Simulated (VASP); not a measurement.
**AlAs in VASP: one cell, several levels of theory**

What does VASP give for zincblende AlAs, strained and with displaced atoms, the cell held fixed? Runs: PBE, r2SCAN. The results are then set beside those of the unnamed code for the same cell.

The runs shown are made with VASP 6.6.1. PAW datasets, plane waves. (Simulation; spin polarisation is off.)

## Step 1: The cell

Space group P1 (No. 1), triclinic; conventional cell a = 3.917 Å, b = 3.980 Å, c = 4.024 Å, α = 91.2°, β = 118.9°, γ = 118.6°, 22.78 Å³ an atom. Al has 4 As at 2.40–2.53 Å; As has 4 Al at 2.40–2.53 Å.

Coordinates:

```cif
data_structure
_symmetry_space_group_name_H-M 'P 1'
_symmetry_Int_Tables_number 1
_cell_length_a 3.9171
_cell_length_b 4.0367
_cell_length_c 3.9802
_cell_angle_alpha 61.013
_cell_angle_beta 61.408
_cell_angle_gamma 60.762
_cell_volume 45.56
loop_
_atom_site_label
_atom_site_type_symbol
_atom_site_fract_x
_atom_site_fract_y
_atom_site_fract_z
_atom_site_occupancy
Al1 Al 0.99150 0.01410 0.98980 1
As1 As 0.23370 0.25370 0.26390 1
```

## Step 2: Single point with PBE

Input file INCAR:

```
ENCUT = 520.000000
SIGMA = 0.020000
EDIFF = 1.00e-07
GGA = PE
PREC = Accurate
IBRION = -1
ISIF = 2
ISMEAR = -1
NBANDS = 11
NELM = 120
NSW = 0
LASPH = .TRUE.
LCHARG = .FALSE.
LWAVE = .FALSE.
LREAL = .FALSE.
```

Input file KPOINTS:

```
KPOINTS created by Atomic Simulation Environment
0
Gamma
6 6 6
0 0 0
```

Input file POSCAR:

```
Al As
 1.0000000000000000
    -0.0142000000000000    2.7465000000000002    2.7928999999999999
     2.8597000000000001   -0.0695000000000000    2.8481999999999998
     2.8430000000000000    2.7850999999999999   -0.0528000000000000
 Al  As
   1   1
Cartesian
  2.8402438700000001  5.4788667800000006  2.7570585299999997
  1.4724550500000000  1.3592127900000002  1.3613551499999998
```

The run uses the recommended PBE PAW datasets (8 valence electrons a neutral cell).

Command:

```bash
> mpirun -np 1 vasp_std
```

Standard output, without the iteration lines:

```text
POSCAR found type information on POSCAR AlAs
 POSCAR found :  2 types and       2 ions
 LDA part: xc-table for (Slater+PW92), standard interpolation
 POSCAR, INCAR and KPOINTS ok, starting setup
 FFT: planning ... GRIDC
 FFT: planning ... GRID_SOFT
 FFT: planning ... GRID
 WAVECAR not read
 entering main loop
```

OSZICAR:

```text
N       E                     dE             d eps       ncg     rms          rms(c)
DAV:   1     0.136945758488E+02    0.13695E+02   -0.29144E+03  2464   0.541E+02
DAV:   2    -0.860265901674E+01   -0.22297E+02   -0.21351E+02  3139   0.868E+01
DAV:   3    -0.954732078051E+01   -0.94466E+00   -0.94306E+00  3112   0.179E+01
DAV:   4    -0.955452218783E+01   -0.72014E-02   -0.72009E-02  2824   0.188E+00
DAV:   5    -0.955466070089E+01   -0.13851E-03   -0.13851E-03  3086   0.255E-01    0.323E+00
DAV:   6    -0.935783314819E+01    0.19683E+00   -0.34653E-01  2686   0.213E+00    0.187E+00
DAV:   7    -0.932325031643E+01    0.34583E-01   -0.17457E-01  2889   0.164E+00    0.684E-01
DAV:   8    -0.932387331451E+01   -0.62300E-03   -0.11799E-02  2764   0.511E-01    0.110E-01
DAV:   9    -0.932398500879E+01   -0.11169E-03   -0.44738E-04  3064   0.121E-01    0.611E-02
DAV:  10    -0.932411792050E+01   -0.13291E-03   -0.17477E-04  2715   0.710E-02    0.708E-03
DAV:  11    -0.932412303810E+01   -0.51176E-05   -0.18975E-05  3029   0.199E-02    0.614E-03
DAV:  12    -0.932412310593E+01   -0.67832E-07   -0.23226E-06  2823   0.755E-03    0.194E-03
DAV:  13    -0.932412326504E+01   -0.15911E-06   -0.15385E-07  2692   0.207E-03    0.128E-03
DAV:  14    -0.932412327561E+01   -0.10574E-07   -0.16679E-08  1677   0.797E-04
   1 F= -.93241233E+01 E0= -.93241233E+01  d E =-.697230E-11
```

From OUTCAR:

```text
k-points           NKPTS =    112   k-points in BZ     NKDIM =    112   number of bands    NBANDS=     11

   NELECT =       8.0000    total number of electrons

   dimension x,y,z NGX =    30 NGY =   30 NGZ =   30
   dimension x,y,z NGXF=    60 NGYF=   60 NGZF=   60

  energy-cutoff  :      520.00
  volume of cell :       45.56
      direct lattice vectors                 reciprocal lattice vectors
    -0.014200000  2.746500000  2.792900000    -0.174019820  0.181033692  0.179139920
     2.859700000 -0.069500000  2.848200000     0.173902812 -0.174252744  0.172241964
     2.843000000  2.785100000 -0.052800000     0.175947607  0.176180532 -0.172358973

 k-points in reciprocal lattice and weights: KPOINTS created by Atomic Simulation Env
   0.00000000  0.00000000  0.00000000       0.005
   0.16666667  0.00000000  0.00000000       0.009
   0.33333333  0.00000000 -0.00000000       0.009
   0.50000000 -0.00000000  0.00000000       0.005
   0.00000000  0.16666667 -0.00000000       0.009
   0.16666667  0.16666667 -0.00000000       0.009
   0.33333333  0.16666667  0.00000000       0.009
   0.50000000  0.16666667  0.00000000       0.009
[... 104 more k-points ...]

 E-fermi :   4.4760

 k-point     1 :       0.0000    0.0000    0.0000
  band No.  band energies     occupation
      1      -7.9873      2.00000
      2       3.5607      2.00000
      3       3.9271      2.00000
      4       4.0731      2.00000
      5       5.8209      0.00000
      6       7.8787      0.00000
      7       8.2374      0.00000
      8       8.3636      0.00000
      9      12.6834      0.00000
     10      12.7068      0.00000
     11      13.0413      0.00000

 k-point     2 :       0.1667    0.0000    0.0000
  band No.  band energies     occupation
      1      -7.7145      2.00000
      2       1.8579      2.00000
      3       3.4075      2.00000
      4       3.6563      2.00000
      5       6.5239      0.00000
      6       8.3264      0.00000
      7       8.6654      0.00000
      8       9.2415      0.00000
      9      11.9880      0.00000
     10      12.1467      0.00000
     11      13.5713      0.00000

 k-point     3 :       0.3333    0.0000   -0.0000
  band No.  band energies     occupation
      1      -7.0236      2.00000
      2      -0.5425      2.00000
      3       3.0219      2.00000
      4       3.2279      2.00000
      5       6.0676      0.00000
      6       8.3735      0.00000
      7       8.9088      0.00000
      8      11.3079      0.00000
      9      12.6460      0.00000
     10      12.9171      0.00000
     11      13.4960      0.00000

 k-point     4 :       0.5000   -0.0000    0.0000
  band No.  band energies     occupation
      1      -6.5413      2.00000
      2      -1.6324      2.00000
      3       2.8655      2.00000
      4       3.0609      2.00000
      5       5.8331      0.00000
      6       8.1652      0.00000
      7       8.7376      0.00000
      8      11.5016      0.00000
      9      14.8290      0.00000
     10      15.1550      0.00000
     11      15.6206      0.00000

 k-point     5 :       0.0000    0.1667   -0.0000
  band No.  band energies     occupation
      1      -7.7374      2.00000
      2       1.7508      2.00000
      3       3.3796      2.00000
      4       3.8390      2.00000
      5       6.7213      0.00000
      6       8.5471      0.00000
      7       8.6945      0.00000
      8       8.9183      0.00000
      9      12.0359      0.00000
     10      12.3939      0.00000
     11      13.5985      0.00000

 k-point     6 :       0.1667    0.1667   -0.0000
  band No.  band energies     occupation
      1      -7.6328      2.00000
      2       1.8167      2.00000
      3       3.0288      2.00000
      4       3.1682      2.00000
      5       7.1517      0.00000
      6       7.6990      0.00000
      7       9.3390      0.00000
      8       9.5982      0.00000
      9      10.7608      0.00000
     10      13.3780      0.00000
     11      14.4764      0.00000

 k-point     7 :       0.3333    0.1667    0.0000
  band No.  band energies     occupation
      1      -7.0604      2.00000
      2       0.0056      2.00000
      3       2.5011      2.00000
      4       2.6161      2.00000
      5       6.8514      0.00000
      6       8.0828      0.00000
      7       9.2799      0.00000
      8      10.1343      0.00000
      9      12.6626      0.00000
     10      14.0415      0.00000
     11      14.7536      0.00000

 k-point     8 :       0.5000    0.1667    0.0000
  band No.  band energies     occupation
      1      -6.4429      2.00000
      2      -1.3672      2.00000
      3       1.7912      2.00000
      4       2.5125      2.00000
      5       6.7049      0.00000
      6       8.3663      0.00000
      7       9.7281      0.00000
      8      10.8509      0.00000
      9      13.3823      0.00000
     10      15.1460      0.00000
     11      16.0678      0.00000

 k-point     9 :      -0.3333    0.1667   -0.0000
  band No.  band energies     occupation
      1      -6.6382      2.00000
      2      -0.9361      2.00000
      3       1.4983      2.00000
      4       2.8754      2.00000
      5       7.0359      0.00000
      6       8.5215      0.00000
      7       9.4487      0.00000
      8      11.2625      0.00000
      9      12.5583      0.00000
     10      13.7874      0.00000
     11      15.3803      0.00000

 k-point    10 :      -0.1667    0.1667    0.0000
  band No.  band energies     occupation
      1      -7.3279      2.00000
      2       0.6702      2.00000
      3       2.1312      2.00000
      4       3.4214      2.00000
      5       7.5107      0.00000
      6       8.5087      0.00000
      7       8.9849      0.00000
      8       9.7541      0.00000
      9      11.2311      0.00000
     10      13.4551      0.00000
     11      15.1809      0.00000

 k-point    11 :       0.0000    0.3333   -0.0000
  band No.  band energies     occupation
      1      -7.1132      2.00000
      2      -0.5814      2.00000
      3       3.0247      2.00000
      4       3.4797      2.00000
      5       6.3077      0.00000
      6       8.6485      0.00000
      7       8.8616      0.00000
      8      11.2927      0.00000
      9      12.8164      0.00000
     10      13.1847      0.00000
     11      13.2943      0.00000

 k-point    12 :       0.1667    0.3333   -0.0000
  band No.  band energies     occupation
      1      -7.1218      2.00000
      2       0.0510      2.00000
      3       2.3881      2.00000
      4       2.7050      2.00000
      5       6.9520      0.00000
      6       8.4964      0.00000
      7       9.4631      0.00000
      8      10.2154      0.00000
      9      12.4495      0.00000
     10      14.0452      0.00000
     11      14.9674      0.00000

 k-point    13 :       0.3333    0.3333   -0.0000
  band No.  band energies     occupation
      1      -6.7168      2.00000
      2      -0.4454      2.00000
      3       2.0633      2.00000
      4       2.1306      2.00000
      5       5.8635      0.00000
      6       6.8702      0.00000
      7      11.7860      0.00000
      8      12.0007      0.00000
      9      12.9642      0.00000
     10      14.8575      0.00000
     11      17.3931      0.00000

 k-point    14 :       0.5000    0.3333   -0.0000
  band No.  band energies     occupation
      1      -6.1984      2.00000
      2      -1.2658      2.00000
      3       1.1851      2.00000
      4       1.9326      2.00000
      5       5.9036      0.00000
      6       7.5639      0.00000
      7      11.5190      0.00000
      8      12.1188      0.00000
      9      14.4972      0.00000
     10      15.8363      0.00000
     11      16.6459      0.00000

 k-point    15 :      -0.3333    0.3333   -0.0000
  band No.  band energies     occupation
      1      -6.2063      2.00000
      2      -1.1113      2.00000
      3       0.3708      2.00000
      4       2.2994      2.00000
      5       6.4145      0.00000
      6      10.2031      0.00000
      7      11.1136      0.00000
      8      11.3029      0.00000
      9      11.9397      0.00000
     10      12.9163      0.00000
     11      17.8065      0.00000

 k-point    16 :      -0.1667    0.3333    0.0000
  band No.  band energies     occupation
      1      -6.7095      2.00000
      2      -0.9535      2.00000
      3       1.5940      2.00000
      4       2.9556      2.00000
      5       7.1737      0.00000
      6       8.6887      0.00000
      7       9.5873      0.00000
      8      11.1343      0.00000
      9      12.2850      0.00000
     10      14.0135      0.00000
     11      15.4424      0.00000

[... the tables of k-points 17 to 112 left out ...]

  Total        0.6125015      0.9268073      0.6808385      0.6436579      0.4660771     -0.3665669
  in kB       21.5380361     32.5903039     23.9410426     22.6336213     16.3891614    -12.8899805
  external PRESSURE =      26.0231275 kB  Pullay stress =       0.0000000 kB

 POSITION                                       TOTAL-FORCE (eV/Angst)
 -----------------------------------------------------------------------------------
      2.84024      5.47887      2.75706         0.134334      0.434301     -0.584060
      1.47246      1.35921      1.36136        -0.134334     -0.434301      0.584060
 -----------------------------------------------------------------------------------
    total drift:                                0.000081     -0.000040     -0.000007

  FREE ENERGIE OF THE ION-ELECTRON SYSTEM (eV)
  ---------------------------------------------------
  free  energy   TOTEN  =        -9.3241232756 eV

  energy  without entropy=       -9.3241232756  energy(sigma->0) =       -9.32412328
```

PBE gives an indirect gap of 1.15 eV, from Γ to (0.50, 0.00, 0.50) among the points of the k mesh; the least direct gap is 1.75 eV. The pressure is 2.60 GPa, and the largest force is 0.740 eV/Å, on atom 1 (Al).

(Part 1 of 2 ends here.)
